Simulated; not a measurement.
Input, command and steps of a relaxation.

```yaml
crystal:
  lattice:
    - [5.1150248522, 0.0, 0.0]
    - [0.0, 5.1150248522, 0.0]
    - [0.0, 0.0, 5.1150248522]
  atoms:
    - { symbol: Ti, position: [0.0, 0.0, 0.0] }
    - { symbol: Ti, position: [0.5, 0.5, 0.5] }
    - { symbol: Ta, position: [0.0, 0.5, 0.25] }
    - { symbol: Ta, position: [0.0, 0.5, 0.75] }
    - { symbol: Ta, position: [0.25, 0.0, 0.5] }
    - { symbol: Ta, position: [0.75, 0.0, 0.5] }
    - { symbol: Ta, position: [0.5, 0.75, 0.0] }
    - { symbol: Ta, position: [0.5, 0.25, 0.0] }
basis:
  ecutwfc: 420
kpoints:
  mp_grid: { grid: [4, 4, 4] }
hamiltonian:
  xc: pbe
scf:
  occupations: { method: gaussian, width: 0.1 }
  lower_state_search: "off"
output:
  forces: true
  stress: true
  eigenvalues: true
relax:
  adjacent_minimum: "off"
  f_tol: 0.04
  max_steps: 70
  cell: { stress_tol: 0.4 }
```

```bash
dft run input.yaml --threads 1 --pin off --max-ram 2560MiB --backend cpu --events-out ev --progress --plain --runs-dir out
```

Level of theory: DFT PBE, scalar-relativistic, plane waves, PAW.

Of 5 frames 5 are shown, positions in Å and forces in eV/Å; the SCF threshold varies from step to step. Steps run on the plane waves of an earlier cell, with a Pulay correction in the pressure. The basis is chosen afresh for the last frame, the zero of the energies, and at times for earlier ones too; energy and pressure step there, also at an unchanged geometry.

```xyz
8
Lattice="5.1150 0.0000 0.0000 0.0000 5.1150 0.0000 0.0000 0.0000 5.1150" Properties=species:S:1:pos:R:3:forces:R:3 pbc="T T T" step=1 free_energy_over_end_meV_per_atom=75.57 pressure_GPa=17.40
Ti    0.0000    0.0000    0.0000    0.0000    0.0000    0.0000
Ti    2.5575    2.5575    2.5575    0.0000    0.0000    0.0000
Ta    0.0000    2.5575    1.2788    0.0000    0.0000    0.0000
Ta    0.0000    2.5575    3.8363    0.0000    0.0000    0.0000
Ta    1.2788    0.0000    2.5575    0.0000    0.0000    0.0000
Ta    3.8363    0.0000    2.5575    0.0000    0.0000    0.0000
Ta    2.5575    3.8363    0.0000    0.0000    0.0000    0.0000
Ta    2.5575    1.2788    0.0000    0.0000    0.0000    0.0000
8
Lattice="5.3644 0.0000 0.0000 0.0000 5.3644 0.0000 0.0000 0.0000 5.3644" Properties=species:S:1:pos:R:3:forces:R:3 pbc="T T T" step=2 free_energy_over_end_meV_per_atom=32.80 pressure_GPa=-9.00
Ti    0.0000    0.0000    0.0000    0.0000    0.0000    0.0000
Ti    2.6822    2.6822    2.6822    0.0000    0.0000    0.0000
Ta    0.0000    2.6822    1.3411    0.0000    0.0000    0.0000
Ta    0.0000    2.6822    4.0233    0.0000    0.0000    0.0000
Ta    1.3411    0.0000    2.6822    0.0000    0.0000    0.0000
Ta    4.0233    0.0000    2.6822    0.0000    0.0000    0.0000
Ta    2.6822    4.0233    0.0000    0.0000    0.0000    0.0000
Ta    2.6822    1.3411    0.0000    0.0000    0.0000    0.0000
8
Lattice="5.2740 0.0000 0.0000 0.0000 5.2740 0.0000 0.0000 0.0000 5.2740" Properties=species:S:1:pos:R:3:forces:R:3 pbc="T T T" step=3 free_energy_over_end_meV_per_atom=1.15 pressure_GPa=-1.15
Ti    0.0000    0.0000    0.0000    0.0000    0.0000    0.0000
Ti    2.6370    2.6370    2.6370    0.0000    0.0000    0.0000
Ta    0.0000    2.6370    1.3185    0.0000    0.0000    0.0000
Ta    0.0000    2.6370    3.9555    0.0000    0.0000    0.0000
Ta    1.3185    0.0000    2.6370    0.0000    0.0000    0.0000
Ta    3.9555    0.0000    2.6370    0.0000    0.0000    0.0000
Ta    2.6370    3.9555    0.0000    0.0000    0.0000    0.0000
Ta    2.6370    1.3185    0.0000    0.0000    0.0000    0.0000
8
Lattice="5.2613 0.0000 0.0000 0.0000 5.2613 0.0000 0.0000 0.0000 5.2613" Properties=species:S:1:pos:R:3:forces:R:3 pbc="T T T" step=4 free_energy_over_end_meV_per_atom=0.66 pressure_GPa=0.10
Ti    0.0000    0.0000    0.0000    0.0000    0.0000    0.0000
Ti    2.6306    2.6306    2.6306    0.0000    0.0000    0.0000
Ta    0.0000    2.6306    1.3153    0.0000    0.0000    0.0000
Ta    0.0000    2.6306    3.9459    0.0000    0.0000    0.0000
Ta    1.3153    0.0000    2.6306    0.0000    0.0000    0.0000
Ta    3.9459    0.0000    2.6306    0.0000    0.0000    0.0000
Ta    2.6306    3.9459    0.0000    0.0000    0.0000    0.0000
Ta    2.6306    1.3153    0.0000    0.0000    0.0000    0.0000
8
Lattice="5.2613 0.0000 0.0000 0.0000 5.2613 0.0000 0.0000 0.0000 5.2613" Properties=species:S:1:pos:R:3:forces:R:3 pbc="T T T" step=5 free_energy_over_end_meV_per_atom=0.00 pressure_GPa=0.13
Ti    0.0000    0.0000    0.0000    0.0000    0.0000    0.0000
Ti    2.6306    2.6306    2.6306    0.0000    0.0000    0.0000
Ta    0.0000    2.6306    1.3153    0.0000    0.0000    0.0000
Ta    0.0000    2.6306    3.9459    0.0000    0.0000    0.0000
Ta    1.3153    0.0000    2.6306    0.0000    0.0000    0.0000
Ta    3.9459    0.0000    2.6306    0.0000    0.0000    0.0000
Ta    2.6306    3.9459    0.0000    0.0000    0.0000    0.0000
Ta    2.6306    1.3153    0.0000    0.0000    0.0000    0.0000
```

The start puts this composition into another compound's structure type, which needn't suit it. At the end the space group is Pm-3n (tolerance 0.05 Å).

It took 28 s on 1 thread of Intel(R) Xeon(R) 6975P-C (Granite Rapids) (shared host), peak memory 0.46 GiB.

The k mesh is coarse. Spin–orbit coupling is left out, which can shift energies with elements as heavy as these. Spin polarisation was left out, and a magnetic state may lie lower.